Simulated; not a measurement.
# Pressure against volume in Si₄Mo₃

The structure comes from a proposed guess, relaxed at this level; another structure or a mixture of phases may lie lower.

Method: DFT PBE, scalar-relativistic, plane waves, PAW. Settings of the last relaxation (7-atom cell): 420 eV, 14×14×14 k points, Gaussian smearing of 0.10 eV, no spin polarisation.

```cif
data_structure
_symmetry_space_group_name_H-M 'I4/mmm'
_symmetry_Int_Tables_number 139
_cell_length_a 3.1977
_cell_length_b 3.1977
_cell_length_c 19.0315
_cell_angle_alpha 90.000
_cell_angle_beta 90.000
_cell_angle_gamma 90.000
_cell_volume 194.61
loop_
_atom_site_label
_atom_site_type_symbol
_atom_site_symmetry_multiplicity
_atom_site_Wyckoff_symbol
_atom_site_fract_x
_atom_site_fract_y
_atom_site_fract_z
_atom_site_occupancy
Si1 Si 4 e 0.00000 0.00000 0.43105 1
Si2 Si 4 e 0.50000 0.50000 0.35866 1
Mo1 Mo 2 a 0.00000 0.00000 0.00000 1
Mo2 Mo 4 e 0.00000 0.00000 0.29424 1
```

The cell was set to several volumes, with shape and atoms relaxed at each where symmetry leaves them free. Pressure is positive in compression, and energies count from the lowest row. No row has a gap on its mesh.

| row | V (Å³/atom) | P (GPa) | ΔE (meV/atom) |
| --- | --- | --- | --- |
| 1 | 12.232 | 35.81 | 166.3 |
| 2 | 12.650 | ? | ? |
| 3 | 13.067 | 15.01 | 36.9 |
| 4 | 13.484 | 6.89 | 8.7 |
| 5 | 13.901 | 0.00 | 0.0 |
| 6 | 14.318 | -5.86 | 7.8 |
| 7 | 14.735 | -10.81 | 29.7 |
| 8 | 15.291 | -16.24 | 77.0 |

Task: Find B = −V·ΔP/ΔV from rows 4 and 6 and from rows 1 and 3, and from the two its slope B′ and its value B0 at zero pressure.

Result: Rows 4 and 6 give −(13.484 + 14.318)/2 × (-5.86 − (6.89))/(14.318 − 13.484) = 212.5 GPa at a mean pressure of 0.51 GPa. Rows 1 and 3 give −(12.232 + 13.067)/2 × (15.01 − (35.81))/(13.067 − 12.232) = 315.1 GPa at a mean pressure of 25.41 GPa. So B′ = (315.1 − 212.5)/(25.41 − (0.51)) = 4.12 and B0 = 212.5 − 4.12 × (0.51) = 210.4 GPa. A third-order Birch–Murnaghan fit to all the energies gives B0 = 211.1 GPa and B′ = 4.4.

Task: Estimate the pressure and energy of row 2.

Result: From row 5, V0 = 13.901 × (1 + (0.00)/210.4) = 13.901 Å³/atom. Murnaghan's form P = (B0/B′)·[(V0/V)^B′ − 1] gives (210.4/4.12) × [(13.901/12.650)^4.12 − 1] = 24.25 GPa; the computed pressure is 24.57 GPa, so the estimate is off by -0.32 GPa. The work of compression from row 3, with the mean of the two pressures, gives ΔE = 36.9 + (24.25 + 15.01)/2 × (13.067 − 12.650)/160.2 × 1000 = 88.0 meV/atom (1 eV/Å³ = 160.2 GPa); the computed value is 88.1 meV/atom.

All volumes keep the k mesh of the relaxed cell. A later test with randomly moved atoms came back to the same energy, though modes that don't fit the test's cell weren't probed.

Wall time of the runs with 7 atoms in the input, where recorded: PBE fixed-volume relaxation (7 runs), 1.7 to 2.3 min each; PBE cell relaxation (2 runs), 41 s to 3 min each. They ran on one thread of Intel Xeon 6975P-C (Granite Rapids). Launch command: `dft run input.yaml --threads 1 --pin off --max-ram 2560MiB --backend cpu --events-out ev --progress --plain --runs-dir out`. Each time covers all that its run computed. The hosts were shared, and the program was a development build.
